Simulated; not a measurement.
# Sn: one input, then a changed one

The cell was built from the sc type and relaxed in the same program; it needn't be a known or the stable phase. The listed cell was then made from it by scaling, straining or moving an atom.

First run: DFT, PBE, all-electron LAPW, scalar-relativistic.

Command: `dft run input.yaml --threads 1 --pin off --max-ram 2048MiB --backend cpu --events-out ev --progress --plain --runs-dir out` The run took 20 s on 1 thread of Arm Neoverse V1, with other jobs on the host.

```yaml
crystal:
  lattice:
    - [3.0877013286, 0.0617540266, 0.0617540266]
    - [0.0617540266, 3.0877013286, 0.0617540266]
    - [0.0617540266, 0.0617540266, 3.0877013286]
  atoms:
    - { symbol: Sn, position: [0.0, 0.0, 0.0] }
kpoints:
  mp_grid: { grid: [14, 14, 14] }
scf:
  occupations: { method: fermi_dirac, width: 0.03 }
hamiltonian:
  xc: pbe
  pseudopotentials: { kind: all_electron, lapw: { basis_error: 0.001 } }
output:
  forces: true
  stress: true
  eigenvalues: true
```

Result: converged; pressure 0.07 GPa; no gap on the k mesh; 6 SCF iterations.

No spin–orbit coupling, which matters for the heavy atoms here.

The input is then changed:

```diff
@@ -10,4 +10,5 @@
 scf:
   occupations: { method: fermi_dirac, width: 0.03 }
+  convergence: { dr2_threshold: 1.0e-05 }
 hamiltonian:
   xc: pbe
```

(1) Predict the outcome of the changed run.

## Answers

(1) It converged; energy at zero smearing 0.0 meV/atom from the first run; pressure 0.07 GPa; no gap on the k mesh; 5 SCF iterations.
